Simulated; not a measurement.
Relaxed sheet of Mo2NCl2 (a trial structure of the M2XT2 hcp type):

```xyz
5
Lattice="3.1166 0.0000 0.0000 -1.5583 2.6990 0.0000 0.0000 0.0000 35.5117" Properties=species:S:1:pos:R:3 pbc="T T F"
Mo    0.0000    1.7994   18.1210
Mo    1.5583    0.8997   15.8790
N     0.0000    0.0000   17.0000
Cl    0.0000    0.0000   19.9825
Cl    0.0000    0.0000   14.0175
```

Computed with DFT PBE+D3(BJ), scalar-relativistic, plane waves, PAW. Plane waves to 420 eV, a k mesh through Γ of 15×15×1 on the computed 5-atom cell and Gaussian smearing (0.10 eV); no spin polarisation. No periodic images along c.

Atoms relax at each strain; stress is positive in compression. Unstrained: gap none (metal or semimetal), thickness 5.965 Å.

The stress doesn't run one way along the series: the sheet changes branch or passes its greatest strength.

(1) How does it respond to strain along x (y held) of -2, +2, +5 %?

A strained cell lies lower than the unstrained one, so the relaxed cell is only a local minimum.

Spin polarisation was left out, and a magnetic state may lie lower.

## Answers

(1)
```
strain (%)  ΔE (meV/cell)  σxx (N/m)  σyy (N/m) gap thickness (Å)
        -2           21.7       4.40       1.92  none (metal or semimetal)          5.999
        +2           18.2      -2.50      -1.84  none (metal or semimetal)          5.930
        +5         -360.5       7.94      13.88  none (metal or semimetal)          5.603
```

Wall times with 5 atoms in the input, where recorded: PBE+D3(BJ) cell relaxation, 39 s; PBE+D3(BJ) relaxation (3 runs), 1.7 to 6.4 min each. They ran on 2 threads (processor not recorded). Launch command: `dft run input.yaml --threads 2 --pin off --max-ram 6144MiB --backend cpu --events-out ev --progress --plain --runs-dir out`. The times give a sense of scale, and aren't a controlled comparison. The program was a development build.
